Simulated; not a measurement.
Theory: DFT PBE, scalar-relativistic, plane waves, PAW. Several structures of Si₄GePt were relaxed, and the powder pattern of one of them was computed from 10° to 70° in 2θ (λ = 1.5406 Å; lines under 1 % are left out).

Cu Kα1 powder pattern (kinematic, no thermal factors).
| 2θ (°) | relative intensity |
| --- | --- |
| 21.18 | 63 |
| 24.50 | 20 |
| 34.92 | 84 |
| 41.20 | 100 |
| 43.12 | 12 |
| 50.22 | 5 |
| 55.09 | 16 |
| 56.65 | 9 |
| 62.63 | 31 |
| 66.91 | 32 |

Question: Which structure gives it?
A.

Space group P6/mmm (No. 191). a = 4.312 Å, b = 4.312 Å, c = 6.053 Å, α = 90.00°, β = 90.00°, γ = 120.00°
```tsv
atom	site	symmetry	x	y	z
Si	4h	3m.	0.3333	0.6667	0.2847
Ge	1a	6/mmm	0.0000	0.0000	0.0000
Pt	1b	6/mmm	0.0000	0.0000	0.5000
```

B.

Space group P-6m2 (No. 187). a = 3.605 Å, b = 3.605 Å, c = 8.887 Å, α = 90.00°, β = 90.00°, γ = 120.00°
```json
{"atom": "Si", "site": "2h", "symmetry": "3m.", "x": "0.3333", "y": "0.6667", "z": "0.6692"}
{"atom": "Si", "site": "2g", "symmetry": "3m.", "x": "0.0000", "y": "0.0000", "z": "0.8419"}
{"atom": "Ge", "site": "1f", "symmetry": "-6m2", "x": "0.6667", "y": "0.3333", "z": "0.5000"}
{"atom": "Pt", "site": "1e", "symmetry": "-6m2", "x": "0.6667", "y": "0.3333", "z": "0.0000"}
```

C.

Space group F-43m (No. 216). a = 7.261 Å, b = 7.261 Å, c = 7.261 Å, α = 90.00°, β = 90.00°, γ = 90.00°
```csv
atom,site,symmetry,x,y,z
Si,16e,.3m,0.3744,0.1256,0.8744
Ge,4a,-43m,0.0000,0.0000,0.0000
Pt,4c,-43m,0.2500,0.2500,0.2500
```

Answer: C. Its strongest line, at 2θ = 41.20°, has d = λ/(2 sin θ) = 2.189 Å and is the (3 1 1) reflection of the conventional F-43m cell with a = 7.261 Å. The others have their strongest lines at 38.2° (A); 35.1° (B).

The cells needn't be stable.
